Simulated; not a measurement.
Nb3Rh: reading a single point

```yaml
crystal:
  lattice:
    - [5.02812, 0.00000, 0.00000]
    - [0.00000, 5.02812, 0.00000]
    - [0.00000, 0.00000, 5.02812]
  atoms:
    - { symbol: Rh, position: [0.00000, 0.00000, 0.00000] }
    - { symbol: Rh, position: [0.50000, 0.50000, 0.50000] }
    - { symbol: Nb, position: [0.25000, 0.00000, 0.50000] }
    - { symbol: Nb, position: [0.50000, 0.75000, 0.00000] }
    - { symbol: Nb, position: [0.75000, 0.00000, 0.50000] }
    - { symbol: Nb, position: [0.50000, 0.25000, 0.00000] }
    - { symbol: Nb, position: [0.00000, 0.50000, 0.75000] }
    - { symbol: Nb, position: [0.00000, 0.50000, 0.25000] }
```

The numbers come from plane-wave PAW DFT: r2SCAN, no spin polarisation, 500 eV, 5×5×5 Γ-centred k points, methfessel-paxton occupations (width 0.1368 eV). Nothing was relaxed.

**Question.** Which element gives electrons and which takes them?

**Answer.** Bader charges in e: Nb +0.61, Rh -1.84. In the mean Nb gives up most and Rh takes most.

**Question.** Metal or insulator?

**Answer.** It is a metal, with about 5.2 states/eV a cell as the mean within 0.25 eV of the Fermi level, mostly Nb d (75 %) and Rh d (16 %).

**Question.** What is the formation energy?

**Answer.** -0.24 eV an atom against the elements' usual phases (free molecules for gases, crystals otherwise, with no correction for O₂ or N₂), so it is bound against them; other compounds may still compete. Relaxing would lower it.

**Question.** Is the cell too large or too small?

**Answer.** The pressure is 17.9 GPa (compression positive), so with the atoms held at these fractions the cell would first expand.

Origin: a known structure type with other elements, at an estimated volume, so it need not be a known compound. Caveats: atoms or cell far from equilibrium.

The run behind this (8 atoms in its input) took 98 s on one thread (processor not recorded). The program was a development build.
